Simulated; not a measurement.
# Two self-consistent states of MoF3

An SCF can end in more than one state. Here MoF3, a borrowed structure type, volume estimated, is run from each state found earlier: which lies lowest, and what else changes?

Method: DFT, PBE, with U_eff = 1.97 eV on Mo d, plane waves, PAW.

## (1) The system as given

The structure is trigonal, space group R-3c (No. 167). Conventional cell: a = 5.474 Å, b = 5.474 Å, c = 13.743 Å, α = 90.00°, β = 90.00°, γ = 120.00°. F (site symmetry 2) is surrounded by 2 Mo at 1.98 Å. Mo (site symmetry -3) is surrounded by 6 F at 1.98 Å.

Its coordinates follow in the input file.

The states: A, Mo7 down, Mo8 up (collinear spin); B, Mo7 up, Mo8 up (collinear spin). Each run reads its own saved solution as saved_state.

## (2) State A: the run

input.yaml reads:

```yaml
crystal:
  lattice:
    - [5.474167, 0.0, 0.0]
    - [-2.737083, 4.740769, 0.0]
    - [-2.737083, 1.580253, 4.581152]
  symmetry: { detect: false, time_reversal: true }
  atoms:
    - { symbol: F, position: [0.8103, 0.75, 0.75] }
    - { symbol: F, position: [0.25, 0.3103, 0.75] }
    - { symbol: F, position: [0.6897, 0.1897, 0.75] }
    - { symbol: F, position: [0.1897, 0.25, 0.25] }
    - { symbol: F, position: [0.75, 0.6897, 0.25] }
    - { symbol: F, position: [0.3103, 0.8103, 0.25] }
    - { symbol: Mo, position: [0.0, 0.0, 0.0], spin: 2.0 }
    - { symbol: Mo, position: [0.5, 0.5, 0.5], spin: 2.0 }
kpoints:
  mp_grid: { grid: [5, 5, 5], shift: [0, 0, 0] }
  band_path:
    path:
      - [0.0, 0.0, 0.0]
      - [0.0, 0.0, 0.5]
      - [0.5080151, -0.25400751, 0.24599249]
      - [0.74599237, -0.49198478, -0.24599225]
      - [0.49999996, 1.1e-07, -9.0e-08]
      - [0.0, 0.0, 0.0]
      - [0.74599237, -0.37299612, -0.37299612]
      - [0.62700374, -0.37299614, 1.2e-07]
      - [0.49999996, -0.49999998, 2.3e-07]
      - [0.0, 0.0, 0.0]
    npoints: 6
magnetization:
  spin_polarized: true
scf:
  occupations: { method: fermi_dirac }
  lower_state_search: "off"
  max_iter: 200
hamiltonian:
  pseudopotentials: { kind: paw }
  xc: pbe
  hubbard:
    projectors: all-electron-ortho-atomic
    sites: [{ species: Mo, l: d, u_eff: 1.97 }]
    double_counting: amf
basis:
  ecutwfc: 420
  fft_grid_basis: typed
output:
  forces: true
  stress: true
  eigenvalues: true
  bader: true
  populations: true
  elf: true
  write_potential: true
  volumetric_format: npy
  dos:
    e_range: [-12, 8]
    de: 0.05
    projected: { site_lists: { F: [F], Mo: [Mo] } }
checkpoint:
  read: saved_state
```

## (4) State B: the run

input.yaml, as its differences from that of step 2:

```diff
@@ -5,3 +5,2 @@
     - [-2.737083, 1.580253, 4.581152]
-  symmetry: { detect: false, time_reversal: true }
   atoms:
@@ -13,19 +12,6 @@
     - { symbol: F, position: [0.3103, 0.8103, 0.25] }
-    - { symbol: Mo, position: [0.0, 0.0, 0.0], spin: 2.0 }
-    - { symbol: Mo, position: [0.5, 0.5, 0.5], spin: 2.0 }
+    - { symbol: Mo, position: [0.0, 0.0, 0.0] }
+    - { symbol: Mo, position: [0.5, 0.5, 0.5] }
 kpoints:
   mp_grid: { grid: [5, 5, 5], shift: [0, 0, 0] }
-  band_path:
-    path:
-      - [0.0, 0.0, 0.0]
-      - [0.0, 0.0, 0.5]
-      - [0.5080151, -0.25400751, 0.24599249]
-      - [0.74599237, -0.49198478, -0.24599225]
-      - [0.49999996, 1.1e-07, -9.0e-08]
-      - [0.0, 0.0, 0.0]
-      - [0.74599237, -0.37299612, -0.37299612]
-      - [0.62700374, -0.37299614, 1.2e-07]
-      - [0.49999996, -0.49999998, 2.3e-07]
-      - [0.0, 0.0, 0.0]
-    npoints: 6
 magnetization:
```

(Steps that only read results are left out.)

Before running it: what results should come out? Wanted: for each run, free energy; largest site moment; size of the net moment; gap; pressure; largest force.

As calculated:

| state | free energy (meV/atom) | largest site moment (μB) | size of the net moment (μB/cell) | gap (eV) | pressure (GPa) | largest force (eV/Å) | SCF cycles |
| --- | --- | --- | --- | --- | --- | --- | --- |
| A | 0.0 | 1.45 | 0.00 | 2.43 | 15.2 | 0.45 | 8 |
| B | 64.4 | 1.56 | 5.99 | 0.58 | 18.0 | 0.64 | 6 |

What this shows: State A lies lowest, 64.4 meV per atom under state B. Gaps that take in a band path and gaps read on the mesh alone aren't sampled alike. At the same volume their pressures differ by 2.7 GPa. Every run converged, so convergence alone does not show that a state is the lowest.

Timing: of two timed runs behind this (inputs of 8 atoms), the shorter needed 66 s of wall time and the longer 2 min, on one thread (processor not recorded). The program was a development build.
